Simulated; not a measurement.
Input of a run:

Contents of input.yaml:

```yaml
crystal:
  lattice:
    - [0.0, 2.87302816, 2.87302816]
    - [2.87302816, 0.0, 2.87302816]
    - [2.87302816, 2.87302816, 0.0]
  atoms:
    - { symbol: Te, position: [0.75, 0.75, 0.75] }
    - { symbol: Pt, position: [0.0, 0.0, 0.0] }
kpoints:
  mp_grid: { grid: [8, 8, 8] }
scf:
  occupations: { method: fermi_dirac, width: 0.05 }
hamiltonian:
  xc: pbe
  pseudopotentials: { kind: all_electron, datasets: crystal }
output:
  forces: true
  stress: true
  eigenvalues: true
  efg: {}
```

Potentials or basis: all-electron PAW datasets made for the crystal.

Command:

```console
$ dft run input.yaml --threads 1 --pin off --max-ram 3072MiB --backend cpu --events-out ev --progress --plain --runs-dir out
```

Predict the pressure.

18.3 GPa.

What does it give for the band gap on the k mesh?

None (metal or under the smearing width).

Caveat: so large a pressure means that the cell lies far from this level's equilibrium, or that cutoff or potentials fall short. The run has no spin-orbit coupling, so splittings on Pt, Te are missing.

The run behind this (2 atoms in its input) took 11 s of wall time on one thread of Arm Neoverse V1, with a peak memory of 0.53 GiB. The host was shared with other jobs. The program was a development build.
